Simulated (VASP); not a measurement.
Crystal: AlGaN2.

```
Al Ga N
1.0
     5.58733    0.06490    0.02129
     0.07489    6.22423    0.01741
     0.01993    0.01412    5.10780
Al Ga N
4 4 8
Cartesian
  3.1473 0.8661 0.2027
  0.5409 2.6751 4.9992
  5.2742 4.0098 2.5439
  2.3529 5.4516 2.5043
  3.2736 3.7909 0.1381
  2.1232 2.4331 2.6144
  5.1733 0.8830 2.6710
  0.4934 5.5317 0.0776
  5.1145 1.0670 4.5198
  2.5502 5.5622 4.6176
  2.4730 2.3362 4.4407
  5.2081 3.9538 4.4360
  3.5754 3.9716 2.2018
  0.5638 2.3172 1.8092
  0.5558 5.4145 1.8849
  3.2924 0.7829 1.7394
```

The cell was built by a generator and needn't be a form met in nature.

| Item | Value |
| --- | --- |
| Program | VASP 6.6.1 |
| Task | relaxation of cell and atoms |
| Functional | PBE |
| Potentials or basis | VASP PAW PBE potentials, release 64 (Al, Ga_d, N) |
| Cutoff | 520 eV |
| k mesh | 3 × 3 × 4 |
| Occupations | gaussian, width 0.05 eV |
| Spin | no spin polarisation |

At the start: pressure 10.2 GPa; volume 11.10 Å³/atom.

Where does the relaxation end?

Over 23 steps the energy falls by 364.2 meV/atom and the volume is 11.20 Å³/atom (+0.9 %); space group Pna2_1 (No. 33, to 0.05 Å).

Step by step:
```tsv
step	energy change (eV)	largest force (eV/Å)	pressure (GPa)	volume (Å³)
1	0.0000	12.0266	10.19	177.60
2	-2.4421	3.2543	-7.59	196.06
3	-4.1059	3.0440	-5.28	185.85
4	-5.2758	1.8148	0.86	178.76
5	-5.2842	1.7537	0.16	179.31
6	-5.6932	0.6941	0.57	178.47
7	-5.7067	0.8583	0.76	178.28
8	-5.7891	0.3092	-0.31	179.34
9	-5.7891	0.3175	-0.37	179.36
10	-5.8086	0.1948	0.15	178.91
11	-5.8108	0.1789	0.36	178.71
12	-5.8197	0.1253	-0.13	179.14
13	-5.8205	0.1215	-0.20	179.27
14	-5.8243	0.0669	0.03	179.04
15	-5.8244	0.0806	0.07	179.01
16	-5.8260	0.0450	0.03	179.05
17	-5.8262	0.0429	0.02	179.06
18	-5.8263	0.0559	0.01	179.08
19	-5.8263	0.0554	0.01	179.07
20	-5.8263	0.0515	0.01	179.08
21	-5.8263	0.0555	0.02	179.07
22	-5.8268	0.0381	-0.05	179.14
23	-5.8268	0.0284	-0.06	179.12
```

Final structure:
```
Al Ga N
1.0
     5.49543    0.00087    0.00062
     0.00104    6.33892    0.00087
    -0.00065   -0.00063    5.14207
Al Ga N
4 4 8
Direct
  0.58496 0.13117 0.00083
  0.08499 0.38122 0.00138
  0.92046 0.63167 0.50109
  0.42062 0.88080 0.50056
  0.58778 0.63101 0.00111
  0.41766 0.38122 0.50125
  0.91770 0.13119 0.50170
  0.08770 0.88122 0.00101
  0.91414 0.13756 0.88712
  0.42514 0.88721 0.87177
  0.41407 0.37508 0.88678
  0.92491 0.62517 0.87202
  0.59149 0.63698 0.38659
  0.08039 0.38749 0.37232
  0.09157 0.87522 0.38670
  0.58054 0.12495 0.37199
```

Time and hardware: the PBE cell relaxation behind this (16 atoms in its input) took 20 min on 2 MPI ranks of Intel Xeon Platinum 8175M (Skylake/Cascade Lake). Launch command: `mpirun -np 2 vasp_std > vasp.out`. The host was shared, so the time is rough.
